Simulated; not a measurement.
## What DFT gives for Al2ZnSe4

```yaml
crystal:
  lattice:
    - [0.00000, 5.57066, 0.00000]
    - [5.57066, 0.00000, 0.00000]
    - [2.78533, 2.78533, -5.24080]
  atoms:
    - { symbol: Al, position: [0.75000, 0.25000, 0.50000] }
    - { symbol: Zn, position: [0.00000, 0.00000, 0.00000] }
    - { symbol: Se, position: [0.40300, 0.41300, 0.72400] }
    - { symbol: Se, position: [0.58700, 0.12700, 0.27600] }
    - { symbol: Se, position: [0.87300, 0.86300, 0.72400] }
    - { symbol: Se, position: [0.13700, 0.59700, 0.27600] }
    - { symbol: Al, position: [0.50000, 0.50000, 0.00000] }
```

Level: r2SCAN, no spin polarisation; 500 eV; 5×5×5 Γ-centred mesh; tetrahedron occupations; fixed geometry.

What is the band gap?

The gap is 2.86 eV, direct at the points sampled.

Is the cell too large or too small?

The pressure is 3.7 GPa (compression positive), so with the atoms held at these fractions the cell would first expand; the forces are large, so a full relaxation may end otherwise.

Give the Bader charges.

Bader charges in e: Al +2.27, Zn +0.84, Se -1.34. In the mean Al gives up most and Se takes most.

What is the character of the valence top and the conduction bottom?

Within 0.7 eV of the edges, the states project mainly on Se p (91 %) below the gap and on Zn s (41 %) and Se p (21 %) above it.

Which atom feels the largest force, and which way?

The largest is on Se5 (and as large on other atoms): 1.31 eV/Å, components (0.51, 1.16, -0.34). It makes 123° with the line to a nearest neighbour, Al7 at 2.32 Å.

Origin: a known structure type with other elements, at an estimated volume, so it need not be a known compound. 

Timing: the run behind this (7 atoms in its input) took 3.3 min (wall time) on one thread (processor not recorded). The program was a development build.
